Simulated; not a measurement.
Runs of the program on CuO. The structure is cubic, space group F-43m (No. 216). The conventional cell has a = 4.655 Å, b = 4.655 Å, c = 4.655 Å, α = 90.00°, β = 90.00°, γ = 90.00°. Cu (site symmetry -43m) has 4 O at 2.02 Å as nearest neighbours. O (site symmetry -43m) has 4 Cu at 2.02 Å as nearest neighbours. Measurements of this composition are mostly on another form, of space group No. 15.

| task | level | cutoff (eV) | points for each segment of the path | gap on the mesh (eV) | pressure (GPa) |
| --- | --- | --- | --- | --- | --- |
| band structure | PBE | 420 | 14 | none | -9.5 |
| band structure | BLYP | 420 | 14 | none | -5.1 |
| single point | PBE0 | 420 | - | none | (a) |
| band structure | HSE06 | 420 | 4 | none | -13.2 |
| band structure | revPBE | 420 | 14 | none | -6.3 |
| band structure | PBEsol | 420 | 14 | none | (b) |
| band structure | RPBE | 420 | 14 | none | -5.1 |
| band structure | r2SCAN | 500 | 14 | none | -14.8 |

Alike in all rows: potentials or basis built-in PAW; no spin polarisation; cell as given; k mesh 6 × 6 × 6; smearing fermi-dirac 0.05 eV; the mesh is coarse, so values aren't converged.

Estimate the missing entries.

(a) -13.7; (b) -15.5.

Caveats: all runs use coarse meshes; an odd number of electrons without spin polarisation forces a metal; a magnetic or distorted state may lie lower; the run has no spin polarisation; the PAW data sets come from PBE, with cores solved anew for the run's functional, which leaves a small shift of forces and pressure (some runs); semilocal functionals often make such compounds metallic where correlation or magnetic order opens a gap, which also shifts bond lengths (some runs); the thresholds are loose for stress (some runs).

A gap of «none» marks a metal or a gap under the smearing width.

Time and hardware: 8 timed runs behind this (inputs of 2 atoms) took 2.2 s to 2.3 min of wall time each (median 2.8 s), on 2 threads of Arm Neoverse V1. Among them: PBEsol band structure, 2.2 s; BLYP band structure, 2.2 s; RPBE band structure, 2.3 s; revPBE band structure, 3.2 s; PBE0 single point, 17 s; HSE06 band structure, 2.3 min. Each time covers all that its run computed. The hosts were shared, so the times are rough. The program was a development build.
